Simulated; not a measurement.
The calculation used DFT PBE, scalar-relativistic, plane waves, PAW. Settings: cutoff 420 eV, Γ-centred meshes spaced at most about 0.3 Å⁻¹, and about 0.25 Å⁻¹ or finer for metals (2π included), Gaussian smearing. No spin polarisation.

Each guess is relaxed in cell and atoms at zero pressure, on a coarse mesh first where it starts far from rest and then on a converged one. The steps can't lower the symmetry of the start, but it can rise. Energies are static (0 K, no zero-point motion).

Two unrelaxed guesses for Al3Si2B:

Guess 1.

```xyz
6
Lattice="3.8451 0.0000 0.0000 -1.9226 3.3300 0.0000 0.0000 0.0000 6.5204" Properties=species:S:1:pos:R:3 pbc="T T T"
Al    0.0000    2.2200    0.9487
Al    1.9226    1.1100    5.5717
Al    0.0000    0.0000    0.0000
Si    0.0000    2.2200    5.2201
Si    1.9226    1.1100    1.3004
B     0.0000    0.0000    3.2602
```

Guess 2.

```xyz
6
Lattice="2.5594 1.4776 3.8164 -2.5594 1.4776 3.8164 0.0000 -2.9553 3.8164" Properties=species:S:1:pos:R:3 pbc="T T T"
Al   -1.2797    0.7388    1.9082
Al    1.2797    0.7388    1.9082
Al    0.0000   -1.4776    1.9082
Si    0.0000    0.0000    7.1795
Si    0.0000    0.0000    4.2698
B     0.0000    0.0000    0.0000
```

Problem. Which guess leads to the lower structure, and by how much?

Solution. Guess 2 ends lower, by 100 meV/atom. Guess 1: P-3m1 at 13.9 Å³/atom → P-3m1 at 14.5 Å³/atom; Guess 2: R-3m at 14.4 Å³/atom → R-3m at 15.1 Å³/atom. Counting B or Si atoms around Al (for each partner element, those within 1.25 times its shortest distance or 1.15 times the sum of covalent radii, where it is the nearest in units of that sum or under 1.3; a plus sign parts groups by distance over the sum of covalent radii; a slash parts the counts of unlike sites), the end of guess 1 has Al 6+2/8 and the end of guess 2 has Al 4+4. The end of guess 2 holds Si–Si pairs (shortest 2.22 Å); in the end of guess 1 the shortest Si–Si distance is 2.68 Å, near bonding range too. End of guess 1. Conventional cell: a = 4.382 Å, c = 5.226 Å. Around Al on a site of symmetry 3m lie 3 B at 2.57 Å, 2 Si at 2.58–2.65 Å, 3 Al at 2.70 Å, 3 Si at 3.05 Å and 3 Al at 3.31 Å; around Si lie 5 Al at 2.57–2.65 Å, 3 Si at 2.68 Å, 3 Al at 3.05 Å and 3 B at 3.34 Å; B has 8 Al at 2.57–2.61 Å and 6 Si at 3.34 Å; 1 more site not described. End of guess 2. Conventional cell: a = 5.885 Å, c = 9.084 Å. Around Al lie 2 B at 2.28 Å, 2 Si at 2.56 Å, 4 Al at 2.94 Å and 4 Si at 3.14 Å; around Si lie 1 Si at 2.22 Å and 3 Al at 2.56 Å; around B lie 6 Al at 2.28 Å.

Ends held by symmetry can be saddle points. Even the lowest of the cells shown lies +0.41 eV/atom against the elements. Some types were kept out of the candidates beforehand, so the set may lack a known form.
